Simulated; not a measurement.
In4P3N, ordered on the zincblende lattice (Amm2) with 8 atoms a cell, relaxed with r2SCAN. The symmetry is Amm2 (No. 38, orthorhombic); a = 4.014 Å, b = 8.062 Å, c = 11.355 Å in the conventional setting, 22.97 Å³ an atom. Around N lie 4 In at 2.23–2.34 Å; around P lie 4 In at 2.48–2.59 Å; around P lie 4 In at 2.49–2.55 Å; around In lie 2 N at 2.34 Å and 2 P at 2.59 Å; around In lie 1 N at 2.23 Å and 3 P at 2.54–2.55 Å; around In lie 4 P at 2.48–2.49 Å.

```cif
data_structure
_symmetry_space_group_name_H-M 'Amm2'
_symmetry_Int_Tables_number 38
_cell_length_a 4.0138
_cell_length_b 8.0621
_cell_length_c 11.3553
_cell_angle_alpha 90.000
_cell_angle_beta 90.000
_cell_angle_gamma 90.000
_cell_volume 367.46
loop_
_atom_site_label
_atom_site_type_symbol
_atom_site_symmetry_multiplicity
_atom_site_Wyckoff_symbol
_atom_site_fract_x
_atom_site_fract_y
_atom_site_fract_z
_atom_site_occupancy
N1 N 2 a 0.00000 0.50000 0.50066 1
P1 P 4 e 0.50000 0.74703 0.24939 1
P2 P 2 a 0.00000 0.50000 0.00290 1
In1 In 2 b 0.50000 0.50000 0.39545 1
In2 In 4 d 0.00000 0.77402 0.11423 1
In3 In 2 b 0.50000 0.50000 0.87374 1
```

3 runs of the program on this cell differ in the functional (and in the settings that go with it). Levels are in eV from each run's valence top; v1 is the last filled band, c1 the first empty one.

Run A, mean stress -0.2 GPa (compression positive):

| point | v5 | v3 | v1 | c1 | c2 | c3 |
| --- | --- | --- | --- | --- | --- | --- |
| Γ | -1.33 | -0.43 | -0.02 | 0.13 | 2.47 | 2.80 |
| Y | -2.15 | -1.27 | -0.83 | 2.30 | 3.28 | 3.60 |
| C₀ | -1.90 | -1.41 | -0.51 | 2.19 | 3.54 | 3.64 |
| Z | -3.39 | -2.98 | -0.91 | 3.32 | 3.70 | 4.13 |

Run B, mean stress +2.1 GPa (compression positive):

| point | v5 | v3 | v1 | c1 | c2 | c3 |
| --- | --- | --- | --- | --- | --- | --- |
| Γ | -1.26 | -0.71 | 0.00 | 0.07 | 1.79 | 2.01 |
| Y | -1.96 | -1.17 | -0.78 | 1.54 | 2.39 | 2.84 |
| C₀ | -1.76 | -1.27 | -0.48 | 1.40 | 2.62 | 2.82 |
| Z | -3.09 | -2.70 | -0.84 | 2.42 | 2.67 | 3.33 |

Run C, mean stress 0.0 GPa (compression positive):

| point | v5 | v3 | v1 | c1 | c2 | c3 |
| --- | --- | --- | --- | --- | --- | --- |
| Γ | -1.32 | -0.74 | 0.00 | 0.07 | 2.10 | 2.40 |
| Y | -2.03 | -1.22 | -0.81 | 1.80 | 2.73 | 3.14 |
| C₀ | -1.82 | -1.32 | -0.50 | 1.66 | 2.98 | 3.15 |
| Z | -3.19 | -2.78 | -0.88 | 2.73 | 3.03 | 3.60 |

Q: Match the runs to PBE, r2SCAN, HSE06.

A: A is HSE06, B is PBE, C is r2SCAN. In order of the gap: PBE none (overlap 0.07), r2SCAN 0.03, HSE06 0.13 eV.

Simulation only: spin-unpolarised, and no claim that this is the phase found in nature.

Spin-orbit coupling is left out, which matters wherever the heavy atoms make up the band edges.

The stress of a hybrid is loosely converged in these runs.

Where bands overlap, v1 and c1 are numbered by the electron count and aren't everywhere filled or empty.

Gaps or overlaps of about a tenth of an eV are at the limit of these meshes: between the points read a gap can be smaller or closed.

The meshes of the hybrids are coarse, so their gaps aren't converged to the digits shown.

Wall times with 8 atoms in the input: r2SCAN single point, 20 s on 2 threads; PBE band structure, 24 s on 2 threads; HSE06 single point, 43 s on one NVIDIA H100 GPU, with 2 threads; PBE relaxation, 61 s on 2 threads; r2SCAN relaxation, 65 s on 2 threads. They ran on 2 threads of AMD EPYC 7R13 (Zen 3), plus one NVIDIA H100 GPU for one of the runs. Launch command of the longest: `dft run input.yaml --threads 2 --pin off --max-ram 20275MiB --backend cpu --events-out ev --progress --plain --runs-dir out`. Each time covers all that its run computed. The hosts were shared, and the program was a development build.
